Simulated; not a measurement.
These are results of DFT PBE, scalar-relativistic, plane waves, PAW, not measurements. Settings: cutoff 420 eV, Γ-centred meshes spaced at most about 0.3 Å⁻¹, and about 0.25 Å⁻¹ or finer for metals (2π included), Gaussian smearing. Collinear spin in cells that started with moments and kept them past the coarse steps, no spin elsewhere.

These are static total energies at zero pressure.

Two relaxed structures of Al3Ru2:

A. (site moments Ru 0.6 (×2) μB)

Space group P4/mmm (No. 123). a = 4.715 Å, b = 4.715 Å, c = 4.626 Å, α = 90.00°, β = 90.00°, γ = 90.00°
| atom | site | symmetry | x | y | z |
| --- | --- | --- | --- | --- | --- |
| Al | 2e | mmm. | 0.0000 | 0.5000 | 0.5000 |
| Al | 1d | 4/mmm | 0.5000 | 0.5000 | 0.5000 |
| Ru | 2f | mmm. | 0.0000 | 0.5000 | 0.0000 |

B. (no spin)

Space group P6_3/m (No. 176). a = 6.396 Å, b = 6.396 Å, c = 4.535 Å, α = 90.00°, β = 90.00°, γ = 120.00°
```json
{"atom": "Al", "site": "6h", "symmetry": "m..", "x": "0.4095", "y": "0.0883", "z": "0.2500"}
{"atom": "Ru", "site": "2b", "symmetry": "-3..", "x": "0.0000", "y": "0.0000", "z": "0.0000"}
{"atom": "Ru", "site": "2c", "symmetry": "-6..", "x": "0.3333", "y": "0.6667", "z": "0.2500"}
```

Question: Which form is favoured at zero pressure, and by what margin per atom?

Answer: B is lower, by 1.31 eV/atom. A has space group P4/mmm (No. 123), 20.6 Å³/atom and no gap on its mesh; B has space group P6_3/m (No. 176), 16.1 Å³/atom and no gap. Counting all near atoms (those within 1.25 times the shortest distance at each site; a plus sign parts nearer from farther groups; a slash parts the counts of unlike sites), A has Al 4, Ru 2 and B has Al 9, Ru 2+6/3+6. Their magnetic states differ too. The denser one is the lower, and pressure would at first widen the difference. Both come from invented guesses.

The magnetic state reached may not be the lowest. Cells relaxed within their symmetry can be saddle points. Some types were kept out of the candidates beforehand, so the set may lack a known form.

Cost: of two of the runs behind this (PBE cell relaxation; inputs of 5 to 10 atoms), the shorter needed 3.1 min of wall time and the longer 3.3 min, on one thread of Intel Xeon at 2.5 GHz (Skylake/Cascade Lake). Launch command: `dft run input.yaml --threads 1 --pin off --max-ram 2560MiB --backend cpu --events-out ev --progress --plain --runs-dir out`. The hosts were shared with other jobs. The program was a development build.
